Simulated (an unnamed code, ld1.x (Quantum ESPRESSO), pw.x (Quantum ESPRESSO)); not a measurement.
What a changed setting does to a pw.x run (bcc Al)

Potential: norm-conserving Troullier–Martins (Kleinman–Bylander form), ld1.x (Quantum ESPRESSO) 7.5, PBEsol; core [Ne], reference 3s2 3p1; waves: 3p (bound): rc 2.95 bohr; 3d channel at 0.72 Ry: rc 2.65 bohr; 3s (bound): rc 1.45 bohr; local part: the s channel; core correction: Bessel-smoothed model core inside 1.20 bohr.

The reference run (k-mesh 14³, cutoffs 85/340 Ry, Fermi–Dirac 0.01 Ry, mixing_beta 0.4, conv_thr 1e-9, no spin) gives -0.65 GPa at 16.575 Å³/atom, where all-electron LAPW gives 0.16 GPa. This run, with its own iteration cap, changes tot_charge to -2, a wrong or extreme entry chosen on purpose.

```
&control
  calculation='scf', prefix='x', pseudo_dir='./', outdir='./tmp', tstress=.true., disk_io='none'
/
&system
  ibrav=0, nat=1, ntyp=1, ecutwfc=85, ecutrho=340, nbnd=8,
  occupations='smearing', smearing='fd', degauss=0.01, tot_charge=-2
/
&electrons
  conv_thr=1e-09, mixing_beta=0.4, electron_maxstep=70
/
ATOMIC_SPECIES
Al 1.0 Al.UPF
CELL_PARAMETERS angstrom
  -1.60619344 1.60619344 1.60619344
  1.60619344 -1.60619344 1.60619344
  1.60619344 1.60619344 -1.60619344
ATOMIC_POSITIONS crystal
Al 0.0000 0.0000 0.0000
K_POINTS automatic
14 14 14 0 0 0
```

```bash
pw.x < Al.scf.in > Al.scf.out
```

**Question.** How does the run end?

**Answer.** It converges in 6 iterations; the free energy moves by +18.42 eV/atom and the pressure by +225.47 GPa. The cell is charged against a uniform background, so energy and pressure depend on the zero of the potential and are not those of the crystal.

```
Message from routine setup:
     using ibrav=0 with symmetry is DISCOURAGED, use correct ibrav instead
     lattice parameter (alat)  =       5.2572  a.u.
     unit-cell volume          =     111.8536 (a.u.)^3
     number of electrons       =         5.00
     number of Kohn-Sham states=            8
     kinetic-energy cutoff     =      85.0000  Ry
     charge density cutoff     =     340.0000  Ry
     scf convergence threshold =      1.0E-09
     Exchange-correlation= PBESOL
     number of k points=   104  Fermi-Dirac smearing, width (Ry)=  0.0100
     iteration #  1     ecut=    85.00 Ry     beta= 0.40
     total energy              =      -9.94189010 Ry
     estimated scf accuracy    <       0.01300440 Ry
     iteration #  2     ecut=    85.00 Ry     beta= 0.40
     total energy              =      -9.93993912 Ry
     estimated scf accuracy    <       0.00351357 Ry
     iteration #  3     ecut=    85.00 Ry     beta= 0.40
     total energy              =      -9.94031658 Ry
     estimated scf accuracy    <       0.00002456 Ry
     iteration #  4     ecut=    85.00 Ry     beta= 0.40
     total energy              =      -9.94032953 Ry
     estimated scf accuracy    <       0.00000219 Ry
     iteration #  5     ecut=    85.00 Ry     beta= 0.40
     total energy              =      -9.94032979 Ry
     estimated scf accuracy    <       0.00000039 Ry
     iteration #  6     ecut=    85.00 Ry     beta= 0.40
     the Fermi energy is    10.6391 ev
!    total energy              =      -9.94032982 Ry
     estimated scf accuracy    <          3.1E-10 Ry
     smearing contrib. (-TS)   =      -0.00205978 Ry
     The total energy is F=E-TS. E is the sum of the following terms:
     one-electron contribution =       5.92285500 Ry
     hartree contribution      =       0.01502673 Ry
     xc contribution           =     -10.48072609 Ry
     ewald contribution        =      -5.39542568 Ry
     convergence has been achieved in   6 iterations
          total   stress  (Ry/bohr**3)                   (kbar)     P=     2248.25
     Message from routine punch:
     Nothing written, as per user request (disk_io='none')
```

The run took about 7.2 s on one core of a shared host (Neoverse-V2, 32 threads, 247 GiB, load 48).
